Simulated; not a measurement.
**Electric field gradients in CaS**

```xyz
4
Lattice="4.8112 0.0000 0.0000 -2.4056 4.1666 0.0000 0.0000 0.0000 5.6528" Properties=species:S:1:pos:R:3 pbc="T T T"
Ca    0.0000    2.7777   -0.3504
Ca    2.4056    1.3889    2.4760
S     0.0000    2.7777    2.4759
S     2.4056    1.3889    5.3023
```

Atom numbers follow the list: Ca1, Ca2, S3, S4.

Conventional cell: a = 4.811 Å, b = 4.811 Å, c = 5.653 Å, α = 90.00°, β = 90.00°, γ = 120.00°. Around Ca (atom 1) lie 5 S at 2.78 to 2.83 Å. S (atom 3) is surrounded by 5 Ca at 2.78 to 2.83 Å.

The cell was built from the wurtzite type and relaxed in the same program, and has space group P6_3/mmc; it needn't be a known or the stable phase. The relaxation left the symmetry of that type.

Methods: DFT, PBE, all-electron PAW with datasets made for the crystal, scalar-relativistic; DFT, PBE, PAW with the program's default frozen-core files, scalar-relativistic.

For the crystal-made all-electron datasets (AE datasets): a Γ-centred 10×10×5 k mesh, Fermi–Dirac smearing of 0.05 eV, cutoff 220 eV (chosen by the program for this cell), no spin polarisation. PAW takes a cutoff of 420 eV at this cell. The runs share mesh, smearing and spin set-up.

Vzz is the principal value of largest size of the traceless field-gradient tensor, in 10²¹ V/m², and η = (Vxx − Vyy)/Vzz with |Vzz| ≥ |Vyy| ≥ |Vxx|.

**Question.** Give the field gradient at each independent site.

**Answer.** 
| site | site symmetry | Vzz (η), AE datasets | Vzz (η), PAW |
| --- | --- | --- | --- |
| Ca1 | -6m2 | -1.17 (η = 0.00) | -1.17 (η = 0.00) |
| S3 | -6m2 | -0.32 (η = 0.00) | -0.32 (η = 0.00) |

**Question.** Taking Q(Ca-43) = -0.0408 b, what quadrupole coupling constant follows at Ca1 from AE datasets?

**Answer.** Cq = eQVzz/h = 24.180 MHz × -0.0408 × (-1.17) = 1.15 MHz.

Of two timed runs behind this (inputs of 4 atoms), the shorter took 20 s of wall time and the longer 29 s, on one thread of Arm Neoverse V2. Launch command: `dft run input.yaml --threads 1 --pin off --max-ram 3072MiB --backend cpu --events-out ev --progress --plain --runs-dir out`. The hosts were shared with other jobs. The program was a development build.
